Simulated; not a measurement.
Al6Co5Ru: computed properties

Theory: DFT PBE, scalar-relativistic, plane waves, PAW.

Plane waves to 420 eV, a k mesh through Γ of 14×14×4 on the computed 12-atom cell and Gaussian smearing (0.10 eV); no spin polarisation.

The structure is relaxed at this level of theory with its symmetry kept, and needn't be the ground state of this composition.

```cif
data_structure
_symmetry_space_group_name_H-M 'P4/mmm'
_symmetry_Int_Tables_number 123
_cell_length_a 2.8850
_cell_length_b 2.8850
_cell_length_c 17.2537
_cell_angle_alpha 90.000
_cell_angle_beta 90.000
_cell_angle_gamma 90.000
_cell_volume 143.61
loop_
_atom_site_label
_atom_site_type_symbol
_atom_site_symmetry_multiplicity
_atom_site_Wyckoff_symbol
_atom_site_fract_x
_atom_site_fract_y
_atom_site_fract_z
_atom_site_occupancy
Al1 Al 2 g 0.00000 0.00000 0.74653 1
Al2 Al 2 g 0.00000 0.00000 0.91137 1
Al3 Al 2 g 0.00000 0.00000 0.41797 1
Co1 Co 2 h 0.50000 0.50000 0.82704 1
Co2 Co 2 h 0.50000 0.50000 0.33632 1
Co3 Co 1 d 0.50000 0.50000 0.50000 1
Ru1 Ru 1 c 0.50000 0.50000 0.00000 1
```

| Quantity | Value |
| --- | --- |
| Space group | P4/mmm (No. 123) |
| Volume per atom | 80.8 bohr³ |
| Formation energy from the elements' standard states (uncorrected) | -0.594 eV/atom |
| Kohn–Sham band gap | none (metal) |
| Density of states at the Fermi level | 3.9 states/eV per cell |
| Orbital (Löwdin) character within 0.5 eV of the Fermi level | Co 3d 61 %, Ru 4d 18 %, Al 3p 14 % |

A magnetic start lost its moments in a first run, so spin was left out; other magnetic orders weren't tried.

The cell was found from a structure generator's guess, not taken from experiment. Löwdin shares on free-atom orbitals overweight diffuse shells.

Wall time of the runs with 12 atoms in the input, where recorded: PBE single point (2 runs), 30 to 56 s each; PBE cell relaxation, 5.8 min. They ran on 4 threads of Intel Xeon Platinum 8259CL (Skylake/Cascade Lake). Launch command: `dft run input.yaml --threads 4 --pin off --max-ram 8192MiB --backend cpu --events-out ev --progress --plain --runs-dir out`. This isn't a like-for-like benchmark. The hosts were shared with other jobs. The program was a development build.
